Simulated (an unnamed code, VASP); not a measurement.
Two plane-wave programs on HfB3

```
Hf B
1.0
     2.65183    1.53103    3.32487
    -2.65183    1.53103    3.32487
     0.00000   -3.06207    3.32487
Hf B
2 6
Direct
  0.50000 0.50000 0.50000
  0.00000 0.00000 0.00000
  0.93369 0.56631 0.75000
  0.75000 0.93369 0.56631
  0.56631 0.75000 0.93369
  0.06631 0.43369 0.25000
  0.25000 0.06631 0.43369
  0.43369 0.25000 0.06631
```

Alike in both runs: functional PBE; k mesh 6 × 6 × 6; occupations gaussian, width 0.1 eV; no spin polarisation.

The unnamed code relaxed the structure, and its values are those at the end. VASP's run is a single point on that final structure, the one shown.

|  | VASP | unnamed code |
| --- | --- | --- |
| version | VASP 6.6.1 | unnamed code |
| potentials or method | VASP PAW PBE potentials, release 64 (Hf_pv, B) | scalar-relativistic, plane waves, PAW |
| plane-wave cutoff (eV) | 520 | 420 |
| valence electrons in the cell | 38 | 70 |

```csv
,VASP,unnamed code,unnamed code less VASP
gap on the k mesh at the Fermi level (eV),none,none,-
pressure (GPa),0.0,0.0,+0.03
```

A gap of «none» marks a metal or a gap that the smearing closes. The two sets of potentials don't hold the same shells in valence.

Spin-orbit coupling is left out, which matters for the levels of Hf.

How long it took:

- unnamed code: 6.0 min of wall time on 1 thread (processor not recorded), started by `dft run input.yaml --threads 1 --pin off --max-ram 2560MiB --backend cpu --events-out ev --progress --plain --runs-dir out`.

Each time is that of a single run on a shared host, so it is rough. The unnamed code's time covers its whole relaxation, of 19 steps. The unnamed code was a development build.
